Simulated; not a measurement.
An input:

```yaml
crystal:
  lattice:
    - [-1.5921723362, 1.5921723362, 1.5921723362]
    - [1.5921723362, -1.5921723362, 1.5921723362]
    - [1.5921723362, 1.5921723362, -1.5921723362]
  atoms:
    - { symbol: W, position: [0.0, 0.0, 0.0] }
hamiltonian:
  xc: pbe
  pseudopotentials:
    kind: paw
    paw:
      W: "pseudopotentials/W.paw"
basis:
  ecutwfc: 420
  fft_grid_basis: typed
kpoints:
  mp_grid: { grid: [14, 14, 14], shift: [0, 0, 0] }
magnetization:
  spin_polarized: false
scf:
  occupations: { method: cold, width: 0.2 }
  lower_state_search: "off"
output:
  stress: true
```

Terminal output

```
Engine: dft, x86_64-unknown-linux-gnu
Pseudopotentials: kind: paw
Pseudopotential: W, paw, valence charge 14, recommended cutoff 420 eV (normal) 
Functional definition: PBE
  parameter kappa = 0.804
  parameter beta = 0.06672455060314922
  exchange = pbe_x(kappa = kappa, mu = beta*pi^2/3)
  correlation = pbe_c(beta = beta)
Crystal: 1 atoms, lattice volume = 16.145 Å³
Basis set: ecut = 420 eV, 321 PW (Γ)
Bands: 11, of which v1, the nominal top of the filled ones, is band 7 counted from 1 (6 counted from 0)
Symmetry: 48 space group operations
Space group: Im-3m (ITA 229), of the structure as read, at distance tolerance 2.5e-5 Å
k-points: 104 of 2744
Non-local potential: W, projectors of the file, l = 0: 3, l = 1: 2, l = 2: 2, l = 3: 1
PAW form: soft (Blöchl's): semilocal exchange-correlation on the pseudo side does not see the compensation charge
PAW one-centre angular grid: W, 590 points (default); XC on 64 Gauss nodes
Initial density: superposition of atomic densities (neutral atoms: chi_scale 0, normalization atom), corrected by the library's trained network
Initial wavefunctions: pseudopotential atomic-orbital guess
Functional: x = pbe(κ = 0.804, μ = 0.2195149727645171), c = pbe(β = 0.06672455060314922)
SCF iter   1: F=—  HF=-10384.817721 eV  |F-HF|=—  |Δ(HF+E_count)|=         —  Δρ=1.74e-3  dr2=1.69e-4  ethr=1.77e-3  ⟨swp⟩=5.0  Hψ=6040  notcnv=0
SCF iter   2: F=—  HF=-10384.817417 eV  |F-HF|=—  |Δ(HF+E_count)|=   3.04e-4  S|Δr|=    0.00e0  Δρ=9.15e-4  dr2=4.72e-5  ethr=1.21e-6  ⟨swp⟩=2.2  Hψ=2489  notcnv=0
SCF iter   3: F=—  HF=-10384.817446 eV  |F-HF|=—  |Δ(HF+E_count)|=   2.89e-5  S|Δr|=    0.00e0  Δρ=2.66e-4  dr2=1.01e-5  ethr=3.37e-7  ⟨swp⟩=2.0  Hψ=1770  notcnv=0
SCF iter   4: F=—  HF=-10384.817441 eV  |F-HF|=—  |Δ(HF+E_count)|=   4.42e-6  S|Δr|=    0.00e0  Δρ=9.47e-5  dr2=1.02e-6  ethr=7.23e-8  ⟨swp⟩=2.9  Hψ=1817  notcnv=0
SCF iter   5: F=—  HF=-10384.817441 eV  |F-HF|=—  |Δ(HF+E_count)|=   3.93e-7  S|Δr|=    0.00e0  Δρ=3.64e-5  dr2=1.74e-7  ethr=7.29e-9  ⟨swp⟩=2.0  Hψ=1875  notcnv=0
SCF iter   6: F=-10384.817441 eV  HF=-10384.817441 eV  |F-HF|=1.49e-8  |Δ(HF+E_count)|=   6.85e-8  S|Δr|=    0.00e0  Δρ=1.18e-5  dr2=1.81e-8  ethr=7.14e-10  ⟨swp⟩=4.0  Hψ=3581  notcnv=0
SCF 1 converged in 6 iterations: F = -10384.817441 eV  dr2 = 1.81e-8
SCF converged after 6 iterations
Stability not checked: this state was not tested for a lower state beside it, because cold or Methfessel-Paxton smearing, or corrected tetrahedra, fill the levels in a way that the test cannot read (fill_not_monotonic; see scf.lower_state_search)
Free energy (F): -10384.817441 eV
Harris-Foulkes:  -10384.817441 eV  (|F-HF|=1.49e-8)
Internal energy: -10384.812671 eV  (E = F + TS)
E sigma→0 (E₀):  -10384.815851 eV
Entropy (-TS):   -0.004770 eV (-4.770 meV/atom)
Fermi energy:    22.251586 eV
--- Per-component energies (eV) ---
  E_band       = -87.791615
  E_kinetic    = 449.447755
  E_local      = -611.070030  (includes V_loc(G=0)·N_el)
  E_nonlocal   = 0.202547
  E_hartree    = 218.553047
  E_xc         = -266.823499
  E_vxc        = -238.631180  (∫ρ·V_xc dr)
  E_paw        = -8562.369934  (= ΣΔE_a)
  E_vpaw       = -124.842916  (= ΣTr[D̂ρ^β])
  E_aug_tail   = -0.000063  (compensation charges beyond the density's cutoff)
  E_ewald      = -1612.752492
  E_smearing   = -0.004770  (= −TS)
  E_closure    = 0.000000  (closes the sum)
  Σ components = -10384.817441   (vs F -10384.817441, Δ=0.00e0)
--- Stress (GPa, compression-positive) ---
        0.096666       0.000000       0.000000
       -0.000000       0.096666       0.000000
       -0.000000      -0.000000       0.096666
  P = ⅓ Tr σ = 0.0967 GPa (0.967 kbar)
```

Launched by

```sh
dft run input.yaml --threads 1 --pin off --max-ram 3584MiB --backend cpu --events-out ev --progress --plain --runs-dir out
```

On 1 thread of Intel(R) Xeon(R) Platinum 8259CL CPU @ 2.50GHz (Skylake/Cascade Lake) (shared host) this took about 1.3 s of wall time and 1.3 s of CPU time.
